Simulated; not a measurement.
Structure optimisation: vanadium, simple cubic

Method: DFT, PBE, plane waves (420 eV) with PAW, scalar-relativistic.

k-point mesh 13×13×13, Fermi-Dirac smearing 0.05 eV, starting moments 1.00 μB. Cell and atoms relax.

Starting structure:

```yaml
crystal:
  lattice:
    - [2.46252, 0.00000, 0.00000]
    - [0.00000, 2.46252, 0.00000]
    - [0.00000, 0.00000, 2.46252]
  atoms:
    - { symbol: V, position: [0.00000, 0.00000, 0.00000] }
```

What cell does the relaxation end in?

Pm-3m with a = 2.444 Å; 14.60 Å³ per atom against 14.93 at the start (-2.2 %).

How much energy does the relaxation gain?

3.0 meV per atom.

Path of the relaxation (the plane waves are chosen anew near the end, which can shift the energy a little):

```csv
step,E − E(final) (meV/atom),V (Å³/atom),P (GPa),max force (eV/Å)
0,3.02,14.933,-2.92,0.000
1,0.04,14.682,-0.71,0.000
2,-0.16,14.604,0.02,0.000
3,0.00,14.604,0.03,0.000
```

Which magnetic state does it end in?

non-magnetic.

Run time: a run of the PBE relaxation behind this took 6.2 s on 2 threads of Arm Neoverse V1, with a peak memory of 0.23 GiB. The command was `dft run input.yaml --threads 2 --pin off --max-ram 6144MiB --backend cpu --events-out ev --progress --plain --runs-dir out`. The host was shared, and the program was a development build.
